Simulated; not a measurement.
**Equation of state of potassium, hcp**

Method: DFT, LDA (PW92), plane waves (420 eV) with PAW, scalar-relativistic. The PAW files were generated under PBE, with cores re-solved for the functional.

The cell is scaled uniformly from the relaxed one, with fractional coordinates and shape fixed. Energies are extrapolated to zero smearing, pressures are those at the given smearing. Magnetic state: spin not included.

| V (Å³/atom) | E − E₀ (meV/atom) | P (GPa) |
| --- | --- | --- |
| 56.907 | 14.2 | 0.69 |
| 59.494 | 5.6 | 0.41 |
| 62.081 | 1.1 | 0.18 |
| 64.668 | 0.0 | -0.01 |
| 67.254 | 1.8 | -0.17 |
| 69.841 | 5.9 | -0.30 |
| 72.428 | 11.9 | -0.41 |

(1) Fit a third-order Birch-Murnaghan equation.

## Answers

(1) V₀ = 64.26 Å³/atom, B₀ = 4.5 GPa, B₀′ = 3.8.

Timing: 7 timed runs behind this (inputs of 2 atoms) took 1.4 to 2.2 s of wall time each (median 1.8 s), on 2 threads (processor not recorded). The program was a development build.
